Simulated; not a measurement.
NaCl as a honeycomb monolayer, relaxed with r2SCAN. In-plane lattice: a = 4.511 Å, b = 4.511 Å, γ = 120.0°; thickness between the outer nuclei 0.00 Å. Na has 3 Cl at 2.60 Å; Cl has 3 Na at 2.60 Å.

The questions ask for values computed with a plane-wave code on this geometry. Note: simulated data, non-magnetic, for a generated structure that need not be the stable one.

Given (6×6×1 mesh): PBE gives an indirect gap of 5.08 eV, from K to Γ; the least direct gap is 5.26 eV at Γ.

Task: Estimate the gap with LDA on 6×6×1.

Result: The LDA gap is indirect, 4.97 eV (K to Γ), below the direct gap of 5.16 eV at Γ. The gap differs by -0.11 eV from PBE's.

Task: Estimate the gap with r2SCAN on 6×6×1.

Result: r2SCAN gives an indirect gap of 5.92 eV, from K to Γ; the least direct gap is 6.09 eV at Γ. The gap differs by +0.84 eV from PBE's.

Task: How does the gap change from PBE to HSE06 (6×6×1)?

Result: HSE06 gives an indirect gap of 6.33 eV, from K to Γ; the least direct gap is 6.51 eV at Γ. The gap differs by +1.25 eV from PBE's.

Task: What does PBE0 give for the gap (6×6×1 mesh)?

Result: PBE0 gives an indirect gap of 7.05 eV, from K to Γ; the least direct gap is 7.23 eV at Γ. The gap differs by +1.97 eV from PBE's.

Task: What do these levels agree on?

Result: r2SCAN covers 68 % of the step from PBE to HSE06. Among these functionals the gap stays indirect.

Set aside, since their points miss a band edge that the other levels read or their mesh is too coarse: Hartree-Fock.

Run times: 8 timed runs behind this (inputs of 2 atoms) took 1.9 to 62 s of wall time each (median 29 s), on 2 threads of AMD EPYC 7R13 (Zen 3), plus one NVIDIA H100 GPU for 5 of the runs. Among them: LDA single point, 1.9 s on 2 threads; HSE06 single point, 62 s on one NVIDIA H100 GPU, with 2 threads. The times give a sense of scale, and aren't a controlled comparison. The hosts were shared, and the program was a development build.
